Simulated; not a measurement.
Level of theory: DFT PBE, scalar-relativistic, plane waves, PAW. All cells share a 420 eV cutoff and Γ-centred k meshes spaced at most about 0.3 Å⁻¹ (about 0.25 or finer for metals, 2π included). No spin polarisation.

These are static total energies at zero pressure.

Two forms of ZrMo₃C were relaxed alike.

1. Space group P4/nmm (No. 129), tetragonal, a = 3.262 Å, c = 14.022 Å. Around Zr lie 5 C at 2.31–2.32 Å, 4 Mo at 3.13 Å, 8 Zr at 3.24–3.26 Å and 1 Mo at 3.48 Å; Mo on its first site is surrounded by 8 Mo at 2.73–2.84 Å and 6 Mo at 3.03–3.26 Å; Mo on its second site is surrounded by 1 C at 2.07 Å, 4 Mo at 2.68 Å, 1 Mo at 3.03 Å, 4 Zr at 3.13 Å and 4 Mo at 3.26 Å; around Mo on its third site lie 4 Mo at 2.68 Å, 4 Mo at 2.84 Å, 5 Mo at 3.12–3.26 Å and 1 Zr at 3.48 Å; C is surrounded by 1 Mo at 2.07 Å and 5 Zr at 2.31–2.32 Å.

2. Space group I4mm (No. 107), tetragonal, a = 4.408 Å, c = 7.716 Å. Zr has 1 C at 2.23 Å, 12 Mo at 2.86–3.14 Å and 1 Mo at 3.46 Å; Mo on a site of symmetry 2mm is surrounded by 2 C at 2.21 Å, 2 Mo at 2.75 Å, 4 Zr at 2.86–3.00 Å and 6 Mo at 3.12–3.13 Å; Mo on a site of symmetry 4mm is surrounded by 1 C at 2.03 Å, 4 Mo at 2.75 Å, 4 Mo at 3.13 Å, 4 Zr at 3.14 Å and 1 Zr at 3.46 Å; C has 1 Mo at 2.03 Å, 4 Mo at 2.21 Å and 1 Zr at 2.23 Å.

Question: Which would you expect to be lower, and how large is the difference?

Answer: Cell 1 is lower, by 274 meV/atom. Cell 1 has space group P4/nmm (No. 129), 14.9 Å³/atom and no gap on its mesh; cell 2 has space group I4mm (No. 107), 15.0 Å³/atom and no gap. Both come from invented guesses.

Cells relaxed within their symmetry can be saddle points.
